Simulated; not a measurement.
Input and command of a plane-wave DFT calculation:

```yaml
crystal:
  lattice:
    - [0.0, 3.5230089652, 3.5230089652]
    - [3.5230089652, 0.0, 3.5230089652]
    - [3.5230089652, 3.5230089652, 0.0]
  atoms:
    - { symbol: Mg, position: [0.5, 0.5, 0.5] }
    - { symbol: Mg, position: [0.75, 0.75, 0.75] }
    - { symbol: Cd, position: [0.0, 0.0, 0.0] }
    - { symbol: Cd, position: [0.25, 0.25, 0.25] }
basis:
  ecutwfc: 420
kpoints:
  mp_grid: { grid: [12, 12, 12] }
hamiltonian:
  xc: pbe
scf:
  occupations: { method: gaussian, width: 0.1 }
output:
  forces: true
  stress: true
  eigenvalues: true
relax:
  adjacent_minimum: "off"
  f_tol: 0.01
  max_steps: 80
  cell: { stress_tol: 0.05 }
```

```bash
dft run input.yaml --threads 1 --pin off --max-ram 2560MiB --backend cpu --events-out ev --progress --plain --runs-dir out
```

Processor: Intel(R) Xeon(R) 6975P-C (Granite Rapids), 1 thread, on a host shared with other jobs.

Problem. How long does it run, and how much memory does it take?

Solution. About 14 s on 1 thread of Intel(R) Xeon(R) 6975P-C (Granite Rapids), with other jobs on the host, peak memory 0.5 GiB. It solves 36 bands at 72 k points (the mesh reduced by the symmetry that the task leaves, which can be less than the crystal's) with about 1759 plane waves (on the last cell), in 15 SCF iterations over 3 ionic steps.
